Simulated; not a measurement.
Property card for TaS₂

Level of theory: DFT PBE, scalar-relativistic, plane waves, PAW.

Plane waves to 420 eV, a k mesh through Γ of 14×14×14 on the computed 3-atom cell and Gaussian smearing (0.10 eV); collinear spin from starting moments 0.7 0.0 0.0 μB.

The structure is relaxed at this level of theory with its symmetry kept, and needn't be the ground state of this composition.

```cif
data_structure
_symmetry_space_group_name_H-M 'Fm-3m'
_symmetry_Int_Tables_number 225
_cell_length_a 6.0474
_cell_length_b 6.0474
_cell_length_c 6.0474
_cell_angle_alpha 90.000
_cell_angle_beta 90.000
_cell_angle_gamma 90.000
_cell_volume 221.16
loop_
_atom_site_label
_atom_site_type_symbol
_atom_site_symmetry_multiplicity
_atom_site_Wyckoff_symbol
_atom_site_fract_x
_atom_site_fract_y
_atom_site_fract_z
_atom_site_occupancy
Ta1 Ta 4 a 0.00000 0.00000 0.00000 1
S1 S 8 c 0.25000 0.75000 0.75000 1
```

| Property | Result |
| --- | --- |
| Space group | Fm-3m (No. 225) |
| Volume per atom | 18.43 Å³ |
| Formation energy from the elements' standard states (uncorrected) | -0.501 eV/atom |
| Kohn–Sham band gap | none (metal) |
| Density of states at the Fermi level | 2.8 states/eV per cell |
| Orbital (Löwdin) character within 0.5 eV of the Fermi level | Ta 5d 75 %, S 3p 18 %, unprojected 4 % |
| Bader charge by site (e) | Ta (1 in the cell) 1.87, S (2 in the cell) -0.94 |
| Total moment | 0.97 μB per cell |
| Moment by site (μB) | Ta1 0.61 |

Spin-orbit coupling is left out, which matters for the bands of heavy elements.

Only this magnetic start was tried.

The cell was found from a structure generator's guess, not taken from experiment. Löwdin shares on free-atom orbitals overweight diffuse shells.

Run times: of two of the runs behind this (inputs of 3 atoms), the shorter took 21 s of wall time and the longer 37 s, on one thread of Arm Neoverse V2. For example: PBE cell relaxation, 21 s. Launch command: `dft run input.yaml --threads 1 --pin off --max-ram 2048MiB --backend cpu --events-out ev --progress --plain --runs-dir out`. The hosts were shared with other jobs. The program was a development build.
